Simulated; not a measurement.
## Lu2PCl single point

The input, for the program (plane waves, PAW):

```yaml
crystal:
  lattice:
    - [3.96149536, 0.04842081, -0.02183343]
    - [-1.93881418, 3.52735165, 0.09020494]
    - [-2.00424003, 1.31676543, 7.03727348]
  atoms:
    - { symbol: Lu, position: [0.228676, 0.772634, 0.685712] }
    - { symbol: Lu, position: [0.771183, 0.236058, 0.307464] }
    - { symbol: Cl, position: [0.998015, 0.998608, 0.001198] }
    - { symbol: P, position: [0.504937, 0.495, 0.494989] }
kpoints:
  mp_grid: { grid: [5, 5, 3], shift: [0.0, 0.0, 0.5] }
magnetization:
  spin_polarized: false
scf:
  occupations: { method: gaussian, width: 0.0516 }
  lower_state_search: "off"
  max_iter: 200
hamiltonian:
  pseudopotentials: { kind: paw }
  xc: r2scan
basis:
  ecutwfc: 500
  fft_grid_basis: typed
output:
  forces: true
  stress: true
  eigenvalues: true
  bader: true
  populations: true
  elf: true
  write_potential: true
  volumetric_format: npy
  dos:
    e_range: [-12, 8]
    de: 0.05
    projected: { site_lists: { Cl: [Cl], Lu: [Lu], P: [P] } }
checkpoint:
  read: saved_state
```

The run starts from an earlier solution of this cell. 

Parts of the output:

```
Free energy (F): -31336.2025 eV
Harris-Foulkes:  -31336.2025 eV  (|F-HF|=6.16e-8)
Internal energy: -31336.2012 eV  (E = F + TS)
E sigma→0 (E₀):  -31336.2019 eV
Entropy (-TS):   -0.0013 eV (-0.319 meV/atom)
Fermi energy:    12.0590 eV
--- Per-component energies (eV) ---
  E_band       = -137.9292
  E_kinetic    = 1070.0277
  E_local      = -15631.9201  (includes V_loc(G=0)·N_el)
  E_nonlocal   = 1201.0781
  E_hartree    = 6621.2501
  E_xc         = -592.5947
  E_vxc        = -785.5969  (∫ρ·V_xc dr)
  E_paw        = -16008.7449  (= ΣΔE_a)
  E_vpaw       = 724.0066  (= ΣTr[D̂ρ^β])
  E_aug_tail   = 0.0000  (compensation charges beyond the density's cutoff)
  E_vtau       = 41.9668  (kinetic-family band-sum trace: ∫τ·v_τ [+ j·A + Jᵃ·Aᵃ] dr)
  E_ewald      = -7996.4252
  E_core_change = 1.1278  (= ΣΔE_core)
  E_smearing   = -0.0013  (= −TS)
--- Forces (eV/Å), atoms counted from 1 ---
  atom   1  Lu     0.2089    -0.3443    -0.3218
  atom   2  Lu     0.2778    -0.0745     0.2434
  atom   3  Cl     0.0048     0.0045    -0.0505
  atom   4  P     -0.4915     0.4143     0.1289
--- Stress (GPa, compression-positive) ---
       -5.1667      -0.9066       0.0469
       -0.9066      -6.3207      -0.8736
        0.0469      -0.8736      -6.3500
  P = ⅓ Tr σ = -5.9458 GPa (-59.458 kbar)
--- Löwdin populations: 4 sites ---
  site symbol       q [e]
     0     Lu     24.6150
     1     Lu     24.6237
     2     Cl      7.3262
     3      P      5.2854
  spilling = 0.0024 (of n_electrons = 62.0000)
--- Bader charges: 4 sites ---
  site symbol  charge [e]  shift [e]
     0     Lu      1.6079     0.0001
     1     Lu      1.6211     0.0001
     2     Cl     -0.9387     0.0000
     3      P     -2.2903     0.0002
```

Origin: a known structure type with other elements, at an estimated volume, so it need not be a known compound. Caveats: the k mesh is coarse if the cell is a metal.

Run time: the run behind this (4 atoms in its input) needed 43 s on one thread (processor not recorded). The program was a development build.
